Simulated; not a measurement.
Crystal: MnBr2.

```
Mn Br
1.0
     0.00000    3.34348    3.34348
     3.34348    0.00000    3.34348
     3.34348    3.34348    0.00000
Mn Br
1 2
Direct
  0.00000 0.00000 0.00000
  0.25000 0.25000 0.25000
  0.75000 0.75000 0.75000
```

The cell comes from a database or a generator and needn't be the stable form of this composition.

| Property | Result |
| --- | --- |
| Program | unnamed code |
| Task | relaxation of cell and atoms |
| Functional | PBE |
| Potentials or basis | built-in PAW |
| Cutoff | 420 eV (not typed: the program's choice for these potentials) |
| k mesh | 5 × 5 × 5 |
| Occupations | fermi-dirac, width 0.05 eV |
| Spin | collinear spin, ferromagnetic start |
| Starting moments | [4.0, 0.0, 0.0] μB |

At the start: volume 24.92 Å³/atom.

Where does the relaxation end?

It ends after 4 steps and the volume is 26.09 Å³/atom (+4.7 %); space group Fm-3m (No. 225, to 0.05 Å); moment 5.00 μB per cell.

Step by step:
| step | energy change (eV) | largest force (eV/Å) | volume (Å³) |
| --- | --- | --- | --- |
| 1 | 0.0000 | 0.0000 | 74.75 |
| 2 | -0.0208 | 0.0000 | 78.83 |
| 3 | -0.0215 | 0.0000 | 78.28 |
| 4 | -0.0220 | 0.0000 | 78.28 |

Final structure:
```yaml
crystal:
  lattice:
    - [0.00000, 3.39529, 3.39529]
    - [3.39529, 0.00000, 3.39529]
    - [3.39529, 3.39529, 0.00000]
  atoms:
    - { symbol: Mn, position: [0.00000, 0.00000, 0.00000] }
    - { symbol: Br, position: [0.25000, 0.25000, 0.25000] }
    - { symbol: Br, position: [0.75000, 0.75000, 0.75000] }
```

Caveat: the plane-wave basis is chosen anew once the cell has moved, so the energies of steps on either side of that aren't comparable.

Cost: the PBE cell relaxation behind this (3 atoms in its input) took 7.3 s (wall time) on 2 threads of Arm Neoverse V1, with a peak memory of 0.35 GiB. Command: `dft run input.yaml --threads 2 --pin off --max-ram 5632MiB --backend cpu --events-out ev --progress --plain --runs-dir out`. The host was shared, so the time is rough. The program was a development build.
